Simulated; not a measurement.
All numbers below come from an electronic-structure code, DFT PBE, scalar-relativistic, plane waves, PAW. Settings: cutoff 420 eV, Γ-centred meshes spaced at most about 0.3 Å⁻¹, and about 0.25 Å⁻¹ or finer for metals (2π included), Gaussian smearing. No spin polarisation.

Temperature and zero-point effects are left out.

Two relaxed structures of Si₄N:

A.

```
Si N
1.0
     2.76518    0.00000    0.00000
    -0.97213    5.63837    0.00000
    -0.37094   -1.19798    9.04213
Si N
8 2
Direct
  0.31239 0.13051 0.21452
  0.05092 0.63657 0.07771
  0.40125 0.44740 0.43881
  0.11126 0.77128 0.33247
  0.12423 0.07295 0.55737
  0.69966 0.68992 0.67653
  0.46974 0.33990 0.80627
  0.67024 0.98082 0.88620
  0.17235 0.94088 0.01247
  0.48797 0.48978 0.99766
```

B.

```
Si N
1.0
     3.35323    1.93599    1.78543
    -3.35323    1.93599    1.78543
     0.00000   -3.87198    1.78543
Si N
4 1
Direct
  0.71211 0.16375 0.71211
  0.71211 0.71211 0.16375
  0.16375 0.71211 0.71211
  0.32318 0.32318 0.32318
  0.99135 0.99135 0.99135
```

Task: Which is lower in energy, and by how much?

Result: A is lower, by 101 meV/atom. A has space group P1 (No. 1), 14.1 Å³/atom and no gap on its mesh; B has space group R3m (No. 160), 13.9 Å³/atom and no gap. Counting Si atoms around N (those within 1.25 times the shortest such distance or 1.15 times the sum of covalent radii; a slash parts the counts of unlike sites), A has N 3/4 and B has N 4. A holds Si–Si nets (shortest 2.35 Å); B holds Si–Si units of three or more atoms (shortest 2.39 Å). Even the lower one lies +0.09 eV/atom against the reference forms of the elements (uncorrected), a margin that errors in the energy of the gaseous reference can exceed. Origin: A, invented, then shaken at random and relaxed again; B, invented.

Cells relaxed within their symmetry can be saddle points.

Structure A is favoured probably because it comes closer to the bonding both elements prefer. Nitrogen bound to silicon normally forms three bonds, as in Si₃N₄, and A achieves this at one of its two N sites, whereas every N in B has four Si neighbours. A also keeps an extended Si–Si network with near-normal bond lengths. In B, most Si atoms have only one short Si–Si bond, their other Si contacts being clearly stretched. The nearly equal volumes suggest that bonding rather than packing density decides the order.

B has an odd number of valence electrons per primitive cell, so without spin polarisation it cannot have a band gap. A has an even number, so its missing gap points instead to incompletely saturated Si bonding. The ordering doesn't make A a ground state: at this composition, separation into silicon and strongly bound Si₃N₄ is the expected outcome. Magnetic or charge-disproportionated states of B in a larger cell could narrow the difference.
